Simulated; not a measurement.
AgTlS2 as one 4-atom ordering (R3m) on the zincblende lattice, relaxed with r2SCAN. It is trigonal, R3m (No. 160); a = 4.198 Å, c = 20.342 Å in the conventional setting, 25.87 Å³ an atom. Ag has 4 S at 2.49–2.63 Å; Tl has 4 S at 2.49–2.66 Å; S has 1 Tl at 2.49 Å and 3 Ag at 2.49 Å; S has 1 Ag at 2.63 Å and 3 Tl at 2.66 Å.

```cif
data_structure
_symmetry_space_group_name_H-M 'P 1'
_symmetry_Int_Tables_number 1
_cell_length_a 7.2007
_cell_length_b 7.2007
_cell_length_c 7.2007
_cell_angle_alpha 33.894
_cell_angle_beta 33.894
_cell_angle_gamma 33.894
_cell_volume 103.48
loop_
_atom_site_label
_atom_site_type_symbol
_atom_site_fract_x
_atom_site_fract_y
_atom_site_fract_z
_atom_site_occupancy
Ag1 Ag 0.00834 0.00834 0.00834 1
Tl1 Tl 0.49231 0.49231 0.49231 1
S1 S 0.37010 0.37010 0.37010 1
S2 S 0.87926 0.87926 0.87926 1
```

The questions ask for values computed with a plane-wave code on this geometry. Non-magnetic throughout. Whether this structure exists isn't addressed.

Given (8×8×8 mesh): PBE gives no gap: the lowest nominally empty band dips 0.26 eV below the top of the last filled one (its bottom at F–Γ (0.70 of the way from F), the top at Γ), so the cell is a metal or semimetal at this level.

Question: Estimate the gap with LDA on 8×8×8.

Answer: With LDA the bands overlap by 0.27 eV (counted from 1, band 22 peaks at Γ and band 23 bottoms out at F–Γ (0.70 of the way from F)): no gap.

Question: How does the gap change from PBE to PBE+SOC (8×8×8)?

Answer: PBE+SOC gives no gap: the lowest nominally empty band dips 0.23 eV below the top of the last filled one (its bottom at F–Γ (0.70 of the way from F), the top at Γ), so the cell is a metal or semimetal at this level.

Question: How does the gap change from PBE to r2SCAN (8×8×8)?

Answer: r2SCAN gives no gap: the lowest nominally empty band dips 0.27 eV below the top of the last filled one (its bottom at F–Γ (0.70 of the way from F), the top at Γ), so the cell is a metal or semimetal at this level.

Question: What do these levels agree on?

Answer: No level opens a gap, but no hybrid is among them, and semilocal functionals can close a real gap.

Only the levels marked +SOC include spin-orbit coupling.

Where an edge lies off the special points, it is a point of the mesh or the k point where a search put PBE's edge or least direct gap, reused for the other functionals, whose own edges may lie a little apart.

Cost: 6 timed runs behind this (inputs of 4 atoms) needed 11 to 86 s of wall time each (median 49 s), on 2 threads of Arm Neoverse V1. Of these: LDA single point, 11 s; PBE band structure, 16 s; r2SCAN single point, 30 s; r2SCAN relaxation, 70 s; PBE relaxation, 86 s. Launch command: `dft run input.yaml --threads 2 --pin off --max-ram 2211MiB --backend cpu --events-out ev --progress --plain --runs-dir out`. This isn't a like-for-like benchmark. The hosts were shared, so the times are rough. The program was a development build.
